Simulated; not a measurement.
Charge transition levels of Co started on a Si site in β-Si3N4 (first site at 0.232, 0.406, 0.417 in fractions of the cell)

Supercell of 42 atoms (a = 7.625 Å, b = 7.625 Å, c = 8.731 Å, α = 90.00°, β = 90.00°, γ = 120.00°), the single k point (¼, ¼, ¼) without its symmetry partners, the program with PAW and plane waves, without spin–orbit coupling. Each charge state was relaxed with PBEsol; where several starts ran, each row takes the lowest. The valence top and gap of the host come from its small cell on a dense mesh, with the band extrema sought between the mesh points, lined up by the mean potential. Energies hold the monopole and alignment terms (assumed dielectric constant 8) and put the Fermi level at the host's valence top.

PBEsol (host gap 4.19 eV):

| charge | energy less that of q = +1 (eV) | moment (μB) | nearest atoms to the placed atom or the middle of the vacant sites (Å) |
| --- | --- | --- | --- |
| +1 | 0.000 | 0.0 | N 1.72, N 1.76, N 1.79, N 1.79 |
| 0 | 0.061 | 3.0 | N 1.79, N 1.82, N 1.83, N 1.83 |
| −1 | 0.946 | 4.0 | N 1.85, N 1.86, N 1.86, N 1.88 |
| −2 | 3.413 | 3.0 | N 1.87, N 1.90, N 1.90, N 1.90 |

Where do the PBEsol transition levels lie? A level (q/q′) is [E(q′) − E(q)]/(q − q′).

Among the charges computed, from the valence top: (+1/0) at 0.06 eV; (0/−1) at 0.89 eV; (−1/−2) at 2.47 eV.

A level within a few tenths of an eV of an edge may be shallow, or near the edge only because that functional's gap is too small. A cell of this size at one k point can't place a shallow carrier.

Co on the Si site acts as a deep acceptor: the (0/−1) level lies low in the PBEsol gap and the (−1/−2) level near the middle. Since Si is formally tetravalent in the nitride, the neutral, −1 and −2 states correspond to Co(IV), Co(III) and Co(II), though strong Co–N covalency makes these labels approximate. The moments of 4.0 and 3.0 μB in the two negative states fit high-spin d⁶ and d⁷ in the roughly tetrahedral field of a Si site.

The listed Co–N distances lengthen with every added electron, as expected when charge enters Co–N antibonding orbitals. The last step lengthens them least on average, probably because that electron pairs in the e shell, which is less strongly antibonding than t₂. The neutral moment of 3.0 μB suggests either intermediate-spin d⁵ or high-spin Co(III) coupled antiparallel to a ligand hole; the total moment alone can't separate them. Nor do these relative energies show whether Co prefers the Si site to an interstitial one.

Wall times, where recorded: PBEsol single point (5 runs, 2 to 42 atoms), 2.1 to 9.6 s each on 2 to 8 threads, plus one NVIDIA GB300 GPU for one of the runs; PBEsol relaxation (4 runs, 42 atoms), 25 to 34 s each on 7 threads. They ran on 2 to 8 threads of Arm Neoverse V2 (where recorded), plus one NVIDIA GB300 GPU for one of the runs. Launch command of the longest: `dft run in.yaml --threads 7 --pin off --max-ram 13300MiB --runs-dir r --events-out ev --progress --plain`. Each time covers all that its run computed. Some machines were shared, so the times are rough. The program was a development build.
